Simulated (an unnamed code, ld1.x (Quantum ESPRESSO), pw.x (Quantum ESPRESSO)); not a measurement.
**Equation-of-state test of one PAW potential (platinum (Pt))**

platinum (Pt), PAW, made with ld1.x (Quantum ESPRESSO) 7.5 (PBEsol, scalar-relativistic). Core [Kr] 4d10 4f14 5s2, reference 5p6 5d9 6s0 6p0 (charge +1). Waves: 6s (bound, empty): rcut 2.78, rcutus 2.98 bohr; 6s channel at 0.05 Ry: rcut 2.78, rcutus 2.98 bohr; 5p (bound): rcut 2.08, rcutus 2.58 bohr; 6p (bound, empty): rcut 2.08, rcutus 2.58 bohr; 5d (bound): rcut 2.08, rcutus 2.40 bohr; 5d channel at 0.75 Ry: rcut 2.08, rcutus 2.40 bohr. Local part: all-electron potential smoothed inside 2.52 bohr (lloc = -1). Core correction: Bessel-smoothed model core, default radius (core density twice the valence density). Augmentation charge: PSQ, radius 2.14 bohr.

Crystal test: diamond Pt in pw.x 7.5, no spin, 8³ k-points, Fermi–Dirac smearing 0.01 Ry, cutoffs 45/360 Ry. The reference is all-electron LAPW (unnamed code) with the same functional, mesh and smearing; V0 and B0 come from Birch–Murnaghan fits to the pressures at five volumes. Errors are pseudo minus all-electron; Δ is the rms difference of the E(V) curves that follow from these fits, minima aligned, over ±6 % about the mean V0. Mesh and smearing are coarse, so the numbers serve the comparison and aren't converged zero-temperature values; the lattice is a test structure that the element need not adopt.

All-electron: a0 = 5.695 Å (V0 = 23.08 Å³/atom), B0 = 133.8 GPa.

**Question.** How far does the potential miss the all-electron equation of state?

**Answer.** mean pressure error (GPa): +3.96; a0 (Å): 5.745; a0 error (%): +0.88; B0 error (%): +0.6; Δ (meV/atom): 18.4. The largest radius (2.98 bohr) exceeds half the bond length (2.33 bohr), so the spheres overlap, which is one possible source of error among others. This is a poor potential for the solid. Atomic configuration tests: test run stopped at test 3 of 7 (negative rho).

| V (Å³/atom) | P all-electron (GPa) | P pseudo (GPa) |
| --- | --- | --- |
| 21.883 | 8.27 | 13.47 |
| 22.459 | 3.95 | 8.41 |
| 23.035 | 0.28 | 4.15 |
| 23.611 | -2.84 | 0.53 |
| 24.187 | -5.50 | -2.59 |

**Question.** At the middle volume, how do free energy and pressure move when the wave cutoff is lowered (ecutrho held at 360 Ry)?

**Answer.**

| cutoff (Ry) | shift of F (meV/atom) | shift of P (GPa) |
| --- | --- | --- |
| 20 | +236.8 | +0.17 |
| 27 | +43.7 | -1.34 |
| 36 | +7.5 | +0.16 |

The 8 pw.x runs together took about 7.9 min on one core of a shared server CPU.
